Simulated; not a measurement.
## CoP in the zincblende structure

The computed numbers are results of PBE, scalar-relativistic (collinear spin) in a plane-wave PAW code at 420 eV, 12×12×12 k-mesh, Gaussian smearing of 0.05 eV; PAW files: the program's generated set soft_2.

```
Co P
1.0
     0.00000    2.48467    2.48467
     2.48467    0.00000    2.48467
     2.48467    2.48467    0.00000
Co P
1 1
Direct
  0.00000 0.00000 0.00000
  0.25000 0.25000 0.25000
```

This is a trial structure; measured cells of the compound in the Crystallography Open Database are in space group Pnma.

Magnetic state: non-magnetic, site spin moments none.

Which orbitals carry the states at the Fermi level, and how many states are there?

Within 0.1 eV of it: Co 3d 65 %, P 3p 28 % (shares among the projected shells). The density of states at the Fermi level is about 1.5 states/eV per cell, averaged over 0.3 eV.

Density of states (tetrahedra, averaged over 0.3 eV; states/eV per cell of 2 atoms; energy in eV from the Fermi level):

| E (eV) | DOS |
| --- | --- |
| -5.80 | 0.00 |
| -5.50 | 0.39 |
| -5.20 | 1.54 |
| -4.90 | 2.58 |
| -4.60 | 1.35 |
| -4.30 | 0.59 |
| -4.00 | 1.34 |
| -3.70 | 2.08 |
| -3.40 | 4.98 |
| -3.10 | 3.41 |
| -2.80 | 1.74 |
| -2.50 | 0.00 |
| -2.20 | 1.04 |
| -1.90 | 3.36 |
| -1.60 | 5.81 |
| -1.30 | 3.17 |
| -1.00 | 2.86 |
| -0.70 | 1.16 |
| -0.40 | 1.16 |
| -0.10 | 1.65 |
| 0.20 | 1.38 |
| 0.50 | 1.59 |
| 0.80 | 1.57 |
| 1.10 | 1.43 |
| 1.40 | 1.33 |
| 1.70 | 1.23 |
| 2.00 | 1.16 |
| 2.30 | 1.02 |
| 2.60 | 0.72 |
| 2.90 | 0.55 |
| 3.20 | 0.43 |
| 3.50 | 0.33 |
| 3.80 | 0.24 |
| 4.10 | 0.13 |
| 4.40 | 0.01 |
| 4.70 | 0.00 |
| 5.00 | 0.00 |

Run time: the run behind this (2 atoms in its input, 3 SCF iterations) took 22 s of wall time on 2 threads of Arm Neoverse V2, with a peak memory of 0.38 GiB. The command was `dft run input.yaml --threads 2 --pin off --max-ram 2662MiB --backend cpu --events-out ev --progress --plain --runs-dir out`. The host was shared, so the time is rough. The program was a development build.
